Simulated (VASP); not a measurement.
# AgI (Fm-3m) in VASP: further runs

The runs below take AgI through single point, with r2SCAN, PBE-based global hybrid.

All numbers are computed with VASP 6.6.1; they aren't measurements. Logs are shortened: lines on timing, memory, paths and dates and some standing lists are left out, and cuts for length are marked.

## 1. The crystal as given

The structure is cubic, space group Fm-3m (No. 225). Conventional cell: a = 6.125 Å, b = 6.125 Å, c = 6.125 Å, α = 90.00°, β = 90.00°, γ = 90.00°. Ag (site symmetry m-3m) is surrounded by 6 I at 3.06 Å. Around I (site symmetry m-3m) lie 6 Ag at 3.06 Å.

The cell was built by a generator and needn't be a form met in nature.

## 2. Single point, r2SCAN

POSCAR

```
AgI
1.0
    0.0000000000      3.0625534569      3.0625534569
    3.0625534569      0.0000000000      3.0625534569
    3.0625534569      3.0625534569      0.0000000000
Ag I
1 1
Direct
    0.0000000000      0.0000000000      0.0000000000
    0.5000000000      0.5000000000      0.5000000000
```

INCAR.step1

```
SYSTEM = AgI
PREC = Accurate
ENCUT = 520
ISMEAR = 1
SIGMA = 0.05
LREAL = .FALSE.
LASPH = .TRUE.
NELM = 100
NBANDS = 16
GGA = PE
ALGO = Normal
EDIFF = 1E-4
LWAVE = .TRUE.
LCHARG = .FALSE.
```

INCAR.step2

```
SYSTEM = AgI
PREC = Accurate
ENCUT = 520
EDIFF = 1E-7
ISMEAR = 1
SIGMA = 0.05
LREAL = .FALSE.
LASPH = .TRUE.
NELM = 100
ALGO = Normal
ISIF = 2
LWAVE = .FALSE.
LCHARG = .FALSE.
METAGGA = R2SCAN
LMIXTAU = .TRUE.
NBANDS = 16
ISTART = 1
```

KPOINTS

```
Automatic mesh
0
G
  6 6 6
  0 0 0
```

Potentials or basis: VASP PAW PBE potentials, release 64 (Ag, I).

Launch:

```sh
$ cat potpaw_PBE.64/Ag/POTCAR potpaw_PBE.64/I/POTCAR > POTCAR
$ cp INCAR.step1 INCAR
$ mpirun -np 1 vasp_std > vasp.out
$ cp INCAR.step2 INCAR
$ mpirun -np 1 vasp_std > vasp.out
```

OUTCAR:

```text
SYSTEM = AgI
   PREC = Accurate
   ENCUT = 520
   EDIFF = 1E-7
   ISMEAR = 1
   LREAL = .FALSE.
   LASPH = .TRUE.
   NELM = 100
   ISIF = 2
   METAGGA = R2SCAN
   ISTART = 1

 ion  position               nearest neighbor table
   1  0.000  0.000  0.000-   2 3.06   2 3.06   2 3.06   2 3.06   2 3.06   2 3.06
   2  0.500  0.500  0.500-   1 3.06   1 3.06   1 3.06   1 3.06   1 3.06   1 3.06

  LATTYP: Found a face centered cubic cell.
 ALAT       =     6.1251069138

  Lattice vectors:

 A1 = (   0.0000000000,   3.0625534569,   3.0625534569)
 A2 = (   3.0625534569,   0.0000000000,   3.0625534569)
 A3 = (   3.0625534569,   3.0625534569,   0.0000000000)

Analysis of symmetry for initial positions (statically):
=====================================================================
 Subroutine PRICEL returns:
 Original cell was already a primitive cell.

 Routine SETGRP: Setting up the symmetry group for a
 face centered cubic supercell.

 Subroutine GETGRP returns: Found 48 space group operations
 (whereof 48 operations were pure point group operations)
 out of a pool of 48 trial point group operations.

The static configuration has the point symmetry O_h .

Analysis of symmetry for dynamics (positions and initial velocities):
=====================================================================
 Subroutine PRICEL returns:
 Original cell was already a primitive cell.

 Routine SETGRP: Setting up the symmetry group for a
 face centered cubic supercell.

 Subroutine GETGRP returns: Found 48 space group operations
 (whereof 48 operations were pure point group operations)
 out of a pool of 48 trial point group operations.

The dynamic configuration has the point symmetry O_h .

 Subroutine INISYM returns: Found 48 space group operations
 (whereof 48 operations are pure point group operations),
 and found     1 'primitive' translations

----------------------------------------------------------------------------------------

                                     Primitive cell

  volume of cell :      57.4488

  direct lattice vectors                    reciprocal lattice vectors
     0.000000000  3.062553457  3.062553457    -0.163262456  0.163262456  0.163262456
     3.062553457  0.000000000  3.062553457     0.163262456 -0.163262456  0.163262456
     3.062553457  3.062553457  0.000000000     0.163262456  0.163262456 -0.163262456

  length of vectors
     4.331104634  4.331104634  4.331104634     0.282778869  0.282778869  0.282778869

[... 71 lines left out ...]
   EDIFF  = 0.1E-06   stopping-criterion for ELM
   LREAL  =      F    real-space projection
   EDIFFG = 0.1E-05   stopping-criterion for IOM
   NSW    =      0    number of steps for IOM
   IBRION =     -1    ionic relax: 0-MD 1-quasi-New 2-CG
   NFREE  =      0    steps in history (QN), initial steepest desc. (CG)
   ISIF   =      2    stress and relaxation
   ISYM   =      2    0-nonsym 1-usesym 2-fastsym
   POTIM  = 0.5000    time-step for ionic-motion
   TEBEG  =    0.0;   TEEND  =   0.0 temperature during run
   PSTRESS=    0.0 pullay stress
   NELECT =      18.0000    total number of electrons
   NUPDOWN=      -1.0000    fix difference up-down
   EMIN   =  10.00;   EMAX   =-10.00  energy-range for DOS
   EFERMI =   0.00;   METHOD = LEGACY
   ISMEAR =     1;   SIGMA  =   0.05  broadening in eV -4-tet -1-fermi 0-gaus
   EFERMI_NEDOS =   21; number of points for ismear=-14 and -15
   IALGO  =     38    algorithm
   IMIX   =      4    mixing-type and parameters
     AMIX     =   0.40;   BMIX     =  1.00
     AMIX_MAG =   1.60;   BMIX_MAG =  1.00
  volume/ion in A,a.u.               =      28.72       193.84
  Fermi-wavevector in a.u.,A,eV,Ry     =   1.111916  2.101217 16.821662  1.236357
  Thomas-Fermi vector in A             =   2.248484
   LORBIT       =      0    0 simple, 1 ext, 2 COOP (PROOUT), +10 PAW based schemes
   METAGGA = R2SCAN    functional components
   LHFCALC =     F    Hartree Fock is set to
   AEXX    =    0.0000 exact exchange contribution
   IVDW    =     0    specifies the selected vdW correction
   LEPSILON=     F    determine dielectric tensor
   LRPA    =     F    only Hartree local field effects (RPA)
 non-spin polarized calculation
 Methfessel and Paxton  Order N= 1 SIGMA  =   0.05
  energy-cutoff  :      520.00
  volume of cell :       57.45
 maximum number of plane-waves:      1572
   NGX = 17   NGY = 17   NGZ = 17

 number of electron      18.0000005 magnetization

 Free energy of the ion-electron system (eV)
  ---------------------------------------------------
  ext. energy  EPLUGINS =         0.00000000
  ---------------------------------------------------
  free energy    TOTEN  =       -46.44253016 eV

  energy without entropy =      -46.44265014  energy(sigma->0) =      -46.44257015

 E-fermi :   4.5835     XC(G=0): -10.0082

 val. band max:        4.5417515565   @ k =   0.5000   0.0000   0.0000
 cond. band min:       5.6939538727   @ k =   0.5000   0.5000   0.0000
 fundamental gap:      1.1522023161
 Fermi energy:         4.5834646038

 k-point     1 :       0.0000    0.0000    0.0000
  band No.  band energies     occupation
      1      -8.7462      2.00000
      2       1.3319      2.00000
      3       1.3319      2.00000
      4       1.3774      2.00000
      5       1.3774      2.00000
      6       1.3774      2.00000
[... 281 lines left out ...]
      3       0.5966      2.00000
      4       0.9269      2.00000
      5       1.6594      2.00000
      6       1.7602      2.00000
[... 8 lines left out ...]
     15      17.2390      0.00000
     16      18.0327      0.00000

------------------------ aborting loop because EDIFF is reached ----------------------------------------

  FORCE on cell =-STRESS in cart. coord.  units (eV):
  Direction    XX          YY          ZZ          XY          YZ          ZX
  --------------------------------------------------------------------------------------
  -------------------------------------------------------------------------------------
  Total       -0.0108455     -0.0108455     -0.0108455      0.0000000      0.0000000     -0.0000000
  in kB       -0.3024684     -0.3024684     -0.3024684      0.0000000      0.0000000     -0.0000000
  external PRESSURE =      -0.3024684 kB  Pullay stress =       0.0000000 kB

 VOLUME and BASIS-vectors are now :
 -----------------------------------------------------------------------------
  energy-cutoff  :      520.00
  volume of cell :       57.45
      direct lattice vectors                 reciprocal lattice vectors
     0.000000000  3.062553457  3.062553457    -0.163262456  0.163262456  0.163262456
     3.062553457  0.000000000  3.062553457     0.163262456 -0.163262456  0.163262456
     3.062553457  3.062553457  0.000000000     0.163262456  0.163262456 -0.163262456

 POSITION                                       TOTAL-FORCE (eV/Angst)
 -----------------------------------------------------------------------------------
      0.00000      0.00000      0.00000         0.000000     -0.000000      0.000000
      3.06255      3.06255      3.06255        -0.000000      0.000000     -0.000000
 -----------------------------------------------------------------------------------
    total drift:                                0.000000     -0.000000     -0.000000

  FREE ENERGIE OF THE ION-ELECTRON SYSTEM (eV)
  ---------------------------------------------------
  free  energy   TOTEN  =       -46.4425301560 eV

  energy  without entropy=      -46.4426501358  energy(sigma->0) =      -46.44257015
```

OUTCAR.step1:

```text
SYSTEM = AgI
   PREC = Accurate
   ENCUT = 520
   ISMEAR = 1
   LREAL = .FALSE.
   LASPH = .TRUE.
[... 515 lines left out ...]
      0.00000      0.00000      0.00000         0.000000     -0.000000     -0.000000
      3.06255      3.06255      3.06255        -0.000000      0.000000      0.000000
 -----------------------------------------------------------------------------------
    total drift:                                0.000000     -0.000000     -0.000000

  FREE ENERGIE OF THE ION-ELECTRON SYSTEM (eV)
  ---------------------------------------------------
  free  energy   TOTEN  =        -4.5967254089 eV

  energy  without entropy=       -4.5968436153  energy(sigma->0) =       -4.59676481
```

Wall time 41 s (1 thread of AMD EPYC 9R45 (Zen 5), shared host); peak memory 0.16 GiB.

What came out:

- Free energy: -46.4425 eV
- Pressure: 0.0 GPa
- Band gap on the k mesh: 1.15 eV, indirect (least direct gap 3.02 eV)

Levels at points of the mesh, in eV from the valence-band top:
```csv
k point,band 5,band 6,band 7,band 8,band 9,band 10,band 11,band 12,band 13,band 14
"(0.00, 0.00, 0.00)",-3.16,-3.16,-1.39,-1.39,-1.39,1.63,8.59,8.59,8.59,9.77
"(0.50, 0.00, 0.00)",-2.96,-2.96,-2.61,0.00,0.00,3.87,5.87,5.87,6.56,11.16
"(0.50, 0.50, 0.00)",-2.88,-2.88,-2.68,-2.48,-2.48,1.15,5.92,10.03,10.73,10.73
```

Caveat: the PAW data sets were made with another functional, which shifts forces and pressure a little; spin-orbit coupling is left out, which moves the levels of the heavy elements.

## 3. Single point, PBE-based global hybrid

POSCAR is that of step 2.

INCAR.step1

```
SYSTEM = AgI
ALGO = Normal
EDIFF = 1E-5
ENCUT = 520
GGA = PE
ISIF = 2
ISMEAR = 0
LASPH = .True.
LCHARG = .False.
LREAL = .False.
LWAVE = .True.
NBANDS = 16
NELM = 100
PREC = Accurate
SIGMA = 0.01
```

INCAR.step2

```
SYSTEM = AgI
AEXX = 0.75
ALGO = Normal
EDIFF = 1E-7
ENCUT = 520
GGA = PE
HFRCUT = -1
ISIF = 2
ISMEAR = 0
ISTART = 1
LASPH = .True.
LCHARG = .False.
LHFCALC = .True.
LREAL = .False.
LWAVE = .False.
NBANDS = 16
NELM = 100
PREC = Accurate
PRECFOCK = Normal
SIGMA = 0.01
```

KPOINTS

```
k-points
0
Gamma
  4 4 4
  0 0 0
```

Potentials or basis: VASP PAW PBE potentials, release 64 (Ag, I).

Launch:

```sh
$ cat potpaw_PBE.64/Ag/POTCAR potpaw_PBE.64/I/POTCAR > POTCAR
$ cp INCAR.step1 INCAR
$ mpirun -np 1 vasp_std > vasp.out
$ cp INCAR.step2 INCAR
$ mpirun -np 1 vasp_std > vasp.out
```

OUTCAR:

```text
SYSTEM = AgI
   AEXX = 0.75
   EDIFF = 1E-7
   ENCUT = 520
   GGA = PE
   ISIF = 2
   ISMEAR = 0
   ISTART = 1
   LASPH = .True.
   LHFCALC = .True.
   LREAL = .False.
   NELM = 100
   PREC = Accurate
   PRECFOCK = Normal

 ion  position               nearest neighbor table
   1  0.000  0.000  0.000-   2 3.06   2 3.06   2 3.06   2 3.06   2 3.06   2 3.06
   2  0.500  0.500  0.500-   1 3.06   1 3.06   1 3.06   1 3.06   1 3.06   1 3.06

  LATTYP: Found a face centered cubic cell.
 ALAT       =     6.1251069138

  Lattice vectors:

 A1 = (   0.0000000000,   3.0625534569,   3.0625534569)
 A2 = (   3.0625534569,   0.0000000000,   3.0625534569)
 A3 = (   3.0625534569,   3.0625534569,   0.0000000000)

Analysis of symmetry for initial positions (statically):
=====================================================================
 Subroutine PRICEL returns:
 Original cell was already a primitive cell.

 Routine SETGRP: Setting up the symmetry group for a
 face centered cubic supercell.

 Subroutine GETGRP returns: Found 48 space group operations
 (whereof 48 operations were pure point group operations)
 out of a pool of 48 trial point group operations.

The static configuration has the point symmetry O_h .

[... 152 lines left out ...]
 E-fermi :   1.3968     XC(G=0):  -3.5317

 val. band max:        1.3376058908   @ k =   0.5000   0.0000   0.0000
 cond. band min:       7.8573572975   @ k =   0.5000   0.5000   0.0000
 fundamental gap:      6.5197514067
 Fermi energy:         1.3967525364

 k-point     1 :       0.0000    0.0000    0.0000
  band No.  band energies     occupation
      1     -14.4288      2.00000
      2      -4.1580      2.00000
      3      -4.1580      2.00000
      4      -4.0045      2.00000
      5      -4.0045      2.00000
      6      -4.0045      2.00000
[... 129 lines left out ...]
      3      -4.1496      2.00000
      4      -4.1496      2.00000
      5      -3.7375      2.00000
      6      -3.6771      2.00000
[... 8 lines left out ...]
     15      19.4541      0.00000
     16      20.9028      0.00000

------------------------ aborting loop because EDIFF is reached ----------------------------------------

  FORCE on cell =-STRESS in cart. coord.  units (eV):
  Direction    XX          YY          ZZ          XY          YZ          ZX
  --------------------------------------------------------------------------------------
  -------------------------------------------------------------------------------------
  Total        0.0648830      0.0648830      0.0648830     -0.0000000      0.0000000     -0.0000000
  in kB        1.8095089      1.8095089      1.8095089     -0.0000000      0.0000000     -0.0000000
  external PRESSURE =       1.8095089 kB  Pullay stress =       0.0000000 kB

 VOLUME and BASIS-vectors are now :
 -----------------------------------------------------------------------------
  energy-cutoff  :      520.00
  volume of cell :       57.45
      direct lattice vectors                 reciprocal lattice vectors
     0.000000000  3.062553457  3.062553457    -0.163262456  0.163262456  0.163262456
     3.062553457  0.000000000  3.062553457     0.163262456 -0.163262456  0.163262456
     3.062553457  3.062553457  0.000000000     0.163262456  0.163262456 -0.163262456

 POSITION                                       TOTAL-FORCE (eV/Angst)
 -----------------------------------------------------------------------------------
      0.00000      0.00000      0.00000        -0.000000     -0.000000     -0.000000
      3.06255      3.06255      3.06255         0.000000      0.000000      0.000000
 -----------------------------------------------------------------------------------
    total drift:                                0.000000      0.000000      0.000000

  FREE ENERGIE OF THE ION-ELECTRON SYSTEM (eV)
  ---------------------------------------------------
  free  energy   TOTEN  =        -9.6086175631 eV

  energy  without entropy=       -9.6086175631  energy(sigma->0) =       -9.60861756
```

Run time: 11 min. Hardware: 1 thread of AMD EPYC 9R45 (Zen 5), shared host; peak memory 0.17 GiB.

What came out:

```yaml
Free_energy: -9.6086 eV
Pressure: 0.2 GPa
Band_gap_on_the_k_mesh: 6.52 eV, indirect (least direct gap 7.98 eV)
```

Caveat: the k mesh is coarse (spacing up to 0.44 Å⁻¹), so the values aren't converged; the PAW data sets were made with another functional, which shifts forces and pressure a little; spin-orbit coupling is left out, which moves the levels of the heavy elements. A k mesh can miss the band edges.
